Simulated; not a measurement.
An input:

```yaml
crystal:
  lattice:
    - [3.0848839383, 0.0, 0.0]
    - [0.0, 3.0848839383, 0.0]
    - [0.0, 0.0, 3.0848839383]
  atoms:
    - { symbol: Sb, position: [0.0, 0.0, 0.0] }
hamiltonian:
  xc: lda
  pseudopotentials:
    kind: paw
    paw:
      Sb: "pseudopotentials/Sb.paw"
basis:
  ecutwfc: 420
  fft_grid_basis: typed
kpoints:
  mp_grid: { grid: [10, 10, 10], shift: [0, 0, 0] }
magnetization:
  spin_polarized: false
scf:
  occupations: { method: fermi_dirac, width: 0.1 }
relax:
  max_steps: 60
  f_tol: 0.01
  cell: {}
output:
  write_density: true
  write_potential: true
  elf: true
  volumetric_format: npy
```

Output

```
Warning: the record states the generating functional pbe (its physics header spells it `PBE`), which answers neither for hamiltonian.xc's functional nor for the lda family's — results may be inconsistent (PPs are generated against a specific XC)
Engine: dft, x86_64-unknown-linux-gnu
Pseudopotentials: kind: paw
Pseudopotential: Sb, paw, valence charge 15, recommended cutoff 420 eV (normal) 
Functional definition: SPW92
  exchange = slater_x
  correlation = pw_c
Crystal: 1 atoms, lattice volume = 29.357 Å³
Basis set: ecut = 420 eV, 587 PW (Γ)
Bands: 12, of which v1, the nominal top of the filled ones, is band 8 counted from 1 (7 counted from 0)
Symmetry: 48 space group operations
Space group: Pm-3m (ITA 221), of the structure as read, at distance tolerance 3.1e-5 Å
k-points: 56 of 1000
Non-local potential: Sb, projectors of the file, l = 0: 2, l = 1: 2, l = 2: 2, l = 3: 2
PAW form: soft (Blöchl's): semilocal exchange-correlation on the pseudo side does not see the compensation charge
PAW frozen core: Sb, regenerated for the run's functional, and the local potential with it (the file was generated under x = pbe(κ = 0.804, μ = 0.2195149727645171), c = pbe(β = 0.06672455060314922))
PAW one-centre angular grid: Sb, 590 points (default); XC on 64 Gauss nodes
Initial density: superposition of atomic densities (neutral atoms: chi_scale 0, normalization atom), corrected by the library's trained network
Initial wavefunctions: pseudopotential atomic-orbital guess
Functional: x = slater, c = lda
SCF iter   1: F=—  HF=-6335.803672 eV  |F-HF|=—  |Δ(HF+E_count)|=         —  Δρ=5.90e-3  dr2=4.07e-3  ethr=1.77e-3  ⟨swp⟩=5.1  Hψ=3973  notcnv=0
SCF iter   2: F=—  HF=-6335.801193 eV  |F-HF|=—  |Δ(HF+E_count)|=   2.48e-3  Δρ=3.37e-3  dr2=1.42e-3  ethr=2.72e-5  ⟨swp⟩=1.8  Hψ=1201  notcnv=0
SCF iter   3: F=—  HF=-6335.800577 eV  |F-HF|=—  |Δ(HF+E_count)|=   6.16e-4  Δρ=4.56e-4  dr2=3.26e-5  ethr=9.45e-6  ⟨swp⟩=2.0  Hψ=940  notcnv=0
SCF iter   4: F=—  HF=-6335.800578 eV  |F-HF|=—  |Δ(HF+E_count)|=   1.03e-6  Δρ=4.02e-4  dr2=2.78e-5  ethr=2.18e-7  ⟨swp⟩=2.0  Hψ=1084  notcnv=0
SCF iter   5: F=—  HF=-6335.800565 eV  |F-HF|=—  |Δ(HF+E_count)|=   1.30e-5  Δρ=2.20e-4  dr2=8.27e-6  ethr=1.86e-7  ⟨swp⟩=2.0  Hψ=1032  notcnv=0
SCF iter   6: F=—  HF=-6335.800560 eV  |F-HF|=—  |Δ(HF+E_count)|=   5.04e-6  Δρ=5.96e-5  dr2=5.99e-7  ethr=5.52e-8  ⟨swp⟩=2.3  Hψ=1000  notcnv=0
SCF iter   7: F=-6335.800560 eV  HF=-6335.800560 eV  |F-HF|=4.23e-9  |Δ(HF+E_count)|=   3.58e-7  Δρ=6.36e-6  dr2=4.49e-9  ethr=6.67e-10  ⟨swp⟩=6.1  Hψ=3790  notcnv=0
SCF 1 converged in 7 iterations: F = -6335.800560 eV  dr2 = 4.49e-9
relax step   1: F+E_penalty+E_count = -6335.80055954 eV  Δ(F+E_penalty+E_count) = +0.000e0 eV  max|allowed force component| = 0.000e0 eV/Å  Δτ_max = 0.0000 Å  P = -2.758 GPa  Ω = 29.357 Å³  (7 SCF iters, dr2 threshold 1.00e-7 eV, accepted)
...
iter 1 solved again at ethr=3.38e-7 eV; its pass at ethr=3.10e-3 eV (dr2=5.06e-5 eV) is discarded
SCF iter   1: F=—  HF=-6335.812279 eV  |F-HF|=—  |Δ(HF+E_count)|=         —  Δρ=4.89e-5  dr2=9.01e-8  ethr=3.38e-7  ⟨swp⟩=2.8  Hψ=5635  notcnv=0
SCF iter   2: F=—  HF=-6335.812280 eV  |F-HF|=—  |Δ(HF+E_count)|=   1.22e-6  Δρ=2.35e-5  dr2=1.89e-8  ethr=6.00e-10  ⟨swp⟩=2.5  Hψ=1075  notcnv=0
SCF iter   3: F=—  HF=-6335.812280 eV  |F-HF|=—  |Δ(HF+E_count)|=   1.35e-8  Δρ=1.37e-6  dr2=1.88e-10  ethr=1.26e-10  ⟨swp⟩=2.1  Hψ=1059  notcnv=0
SCF iter   4: F=—  HF=-6335.812280 eV  |F-HF|=—  |Δ(HF+E_count)|=  8.28e-11  Δρ=7.81e-7  dr2=1.61e-10  ethr=1.00e-12  ⟨swp⟩=7.2  Hψ=3345  notcnv=0
SCF iter   5: F=-6335.812280 eV  HF=-6335.812280 eV  |F-HF|=9.09e-13  |Δ(HF+E_count)|=  1.16e-10  Δρ=8.99e-8  dr2=2.56e-12  ethr=1.00e-12  ⟨swp⟩=4.1  Hψ=2957  notcnv=0
SCF 5 converged in 5 iterations: F = -6335.812280 eV  dr2 = 2.56e-12
relax step   5: F+E_penalty+E_count = -6335.81228005 eV  Δ(F+E_penalty+E_count) = +3.147e-4 eV  max|allowed force component| = 0.000e0 eV/Å  Δτ_max = 0.0000 Å  P = -0.006 GPa  Ω = 28.056 Å³  stress off target by 5.83e-3 GPa  SCF on the basis re-selected at this cell (its energy is not comparable with the rows above)  (5 SCF iters)
basis re-selected at this cell: Δ(F+E_penalty+E_count) = +3.147e-4 eV, ΔP = +0.002 GPa vs the last step (what re-selecting the basis moved, of the pressure what is left beyond the Pulay correction that the steps carried, after the strain that the cell walked since its last selection, with what the two solves' SCF thresholds leave and, on support functions, any second-order correction that the steps lacked; it is no measure of the basis error at this ecutwfc). This SCF's stress stands 5.83e-3 GPa from its target on what of the cell is left free (relax.cell.stress_tol is 5.00e-2 GPa) and its largest allowed force component is 0.00e0 eV/Å (relax.f_tol is 1.00e-2 eV/Å): within both
SCF converged after 5 iterations
Free energy (F): -6335.812280 eV
Harris-Foulkes:  -6335.812280 eV  (|F-HF|=9.09e-13)
Internal energy: -6335.800470 eV  (E = F + TS)
E sigma→0 (E₀):  -6335.806375 eV
Entropy (-TS):   -0.011810 eV (-11.810 meV/atom)
Fermi energy:    10.506703 eV
--- Per-component energies (eV) ---
  E_band       = -157.846422
  E_kinetic    = 208.984801
  E_local      = -1528.344706  (includes V_loc(G=0)·N_el)
  E_nonlocal   = 366.452127
  E_hartree    = 694.159181
  E_xc         = -138.337502
  E_vxc        = -97.937899  (∫ρ·V_xc dr)
  E_paw        = -4426.635602  (= ΣΔE_a)
  E_vpaw       = -495.319022  (= ΣTr[D̂ρ^β])
  E_aug_tail   = -0.000002  (compensation charges beyond the density's cutoff)
  E_ewald      = -1512.637591
  E_core_change = 0.558824  (= ΣΔE_core)
  E_smearing   = -0.011810  (= −TS)
  E_closure    = 0.000000  (closes the sum)
  Σ components = -6335.812280   (vs F -6335.812280, Δ=0.00e0)
--- Forces (eV/Å), atoms counted from 1 ---
  atom   1  Sb    -0.00000000     0.00000000     0.00000000
  max |Σ_I F_I| component: 1.15e-31 eV/Å
--- Stress (GPa, compression-positive) ---
       -0.005827       0.000000      -0.000000
        0.000000      -0.005827       0.000000
       -0.000000       0.000000      -0.005827
  P = ⅓ Tr σ = -0.0058 GPa (-0.058 kbar)
--- Band table (eV; the first three rows and the last of 56) ---
  k-point 0: bands = ["-18.5502", "-18.5502", "-18.3276", "-18.3276", "-18.3276", "-2.2983", "13.9948", "13.9948", "13.9948", "17.9398", "17.9398", "19.1607"]
  k-point 1: bands = ["-18.5494", "-18.5319", "-18.3331", "-18.3331", "-18.3272", "-2.1446", "12.3094", "14.1481", "14.1481", "18.0651", "18.7207", "20.4437"]
  k-point 2: bands = ["-18.5472", "-18.4839", "-18.3472", "-18.3472", "-18.3261", "-1.6906", "9.7203", "14.5852", "14.5852", "18.4399", "19.2063", "23.6408"]
  k-point 55: bands = ["-18.4463", "-18.4463", "-18.4463", "-18.2406", "-18.2406", "6.2614", "8.8848", "8.8848", "8.8848", "15.5029", "15.5029", "15.5029"]
--- Relaxed structure (4 steps of the walk, 4 accepted, 1 SCFs on fresh bases) ---
  F+E_penalty+E_count = -6335.81228005 eV   max|allowed force component| = 0.000e0 eV/Å   (the final SCF, on the basis selected at the relaxed cell)
  cell:  # Å, volume = 28.0558 Å³
    - [3.0386054025231646, 2.8327219598695592e-33, -2.567906592516314e-34]
    - [2.8327219598695592e-33, 3.0386054025231646, 2.5679065925163143e-34]
    - [0.0, 2.5679065925163143e-34, 3.0386054025231646]
  atoms:
    - { symbol: Sb, position: [0.0, 0.0, 0.0] }
```

Time and hardware: the run behind this needed 11 s of wall time on 2 threads of Intel Xeon Platinum 8259CL (Skylake/Cascade Lake). The host was shared, and the program was a development build.
